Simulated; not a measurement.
CoAs₂ (CdI2-type structure): a workflow

Level of theory: DFT, PBE, scalar-relativistic, collinear spin; plane waves to 420 eV with PAW datasets, 12×12×8 k-mesh, Gaussian smearing of 0.05 eV; PAW files: the program's generated set soft_2.

The start was a prototype's sites filled with these elements. The Crystallography Open Database lists the compound in space group P21/c, so this is a trial structure.

Starting cell:

```
Co As
1.0
     3.20652    0.00000    0.00000
    -1.60326    2.77693    0.00000
     0.00000    0.00000    5.17279
Co As
1 2
Direct
  0.00000 0.00000 0.00000
  0.33333 0.66667 0.25200
  0.66667 0.33333 0.74800
```

Starting moments (μB, in the order of the atoms): 1.5, 0.0, 0.0.

The steps in volume:

| run | level | k-mesh | kind | V (Å³/atom) | P (GPa) | E − E(final) (meV/atom) | gap on the mesh (eV) |
| --- | --- | --- | --- | --- | --- | --- | --- |
| 1 | PBE | 12×12×8 | cell and atoms relaxed | 15.98 | 0.0 | 0.0 | metal |

Cell and atoms are those of this level's equilibrium.

The final structure (symmetry read at 0.01 Å). Symmetry: P-3m1, No. 164, trigonal system. The conventional cell has a = 3.302 Å, b = 3.302 Å, c = 5.077 Å, α = 90.00°, β = 90.00°, γ = 120.00°. Around Co (site symmetry -3m) lie 6 As at 2.38 Å. As (site symmetry 3m) is surrounded by 3 Co at 2.38 Å. (Shells end 15 % past the nearest neighbour.)

| atom | site | symmetry | x | y | z |
| --- | --- | --- | --- | --- | --- |
| Co | 1a | -3m. | 0.0000 | 0.0000 | 0.0000 |
| As | 2d | 3m. | 0.3333 | 0.6667 | 0.2796 |

- None of 4 magnetic starts ended more than 0.5 meV/atom under the solution without spin polarisation.
- At the final geometry the gap, band path included, is zero (metallic) and no site carries a moment.
- The equation of state gives B0 = 88 GPa.
- Against the elements' standard states, run alike and uncorrected, the formation energy is -0.01 eV/atom.
- The runs in the table took roughly 3 core-minutes.

**What lies behind the numbers.**

The calculation's cell holds 47 valence electrons, an odd number. Without magnetic order each band takes two, so one stays part-filled and the crystal must be a metal. (Only strong correlation, outside this picture, could make a Mott insulator of it.)

Hardware for the timed run behind this: 2 threads of Arm Neoverse V2. The host was shared with other jobs. The program was a development build.
